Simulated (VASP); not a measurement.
Wanted: the native input for a VASP 6.6.1 run.

```yaml
Task: work function
Functional: PBEsol
Potentials_or_basis: VASP PAW PBE potentials, release 64 (Na_pv, Cl)
Cutoff: 520 eV
k_mesh: 7 × 7 × 1
Occupations: gaussian, width 0.03 eV
Spin: no spin polarisation
Dipole_correction: yes
Further_INCAR_settings: ALGO = Fast; EDIFF = 1e-06
```

The structure of NaCl lies in POSCAR:

```
NaCl                                    
1.0
    3.9618627500      0.0000000000      0.0000000000
    0.0000000000      3.9618627500      0.0000000000
    0.0000000000      0.0000000000     28.0073000000
  Na              Cl            
     6     6
Direct
     0.0000000000000000    0.0000000000000000    0.2519791621746241
     0.5000000000000000    0.5000000000000000    0.3490014841374935
     0.0000000000000000    0.0000000000000000    0.4502836467548027
     0.5000000000000000    0.5000000000000000    0.5497163532451973
     0.0000000000000000    0.0000000000000000    0.6509985158625063
     0.5000000000000000    0.5000000000000000    0.7480208378253758
     0.5000000000000000    0.5000000000000000    0.2483196977399751
     0.0000000000000000    0.0000000000000000    0.3502842784430890
     0.5000000000000000    0.5000000000000000    0.4496721165284312
     0.0000000000000000    0.0000000000000000    0.5503278834715688
     0.5000000000000000    0.5000000000000000    0.6497157215569109
     0.0000000000000000    0.0000000000000000    0.7516803022600248
```

The cell was built by a generator and needn't be a form met in nature.

One way to write it, as run:

INCAR

```
ALGO = Fast
DIPOL = 0.5 0.5 0.500
EDIFF = 1E-6
ENCUT = 520
GGA = PS
IDIPOL = 3
ISIF = 2
ISMEAR = 0
KPAR = 4
LASPH = T
LCHARG = T
LDIPOL = T
LREAL = F
LVACPOTAV = T
LVHAR = T
LWAVE = F
NELM = 60
PREC = Accurate
SIGMA = 0.03
```

KPOINTS

```
k-points
0
Gamma
  7 7 1
```

Potentials or basis: VASP PAW PBE potentials, release 64 (Na_pv, Cl).

The run is started by

```console
$ cat potpaw_PBE.64/Na_pv/POTCAR potpaw_PBE.64/Cl/POTCAR > POTCAR
$ mpirun -np 4 vasp_std > vasp.out
```

It gave:

```
Largest force                          : 0.005 eV/Å
Band gap on the k mesh                 : 5.01 eV, direct
Ionisation potential of the upper face : 6.70 eV
```

Caveat: the PAW data sets were made with another functional, which shifts forces and pressure a little.

It took 2.3 min on 4 MPI ranks on Intel(R) Xeon(R) Platinum 8488C (Sapphire Rapids) (shared host), peak memory 0.52 GiB a rank.
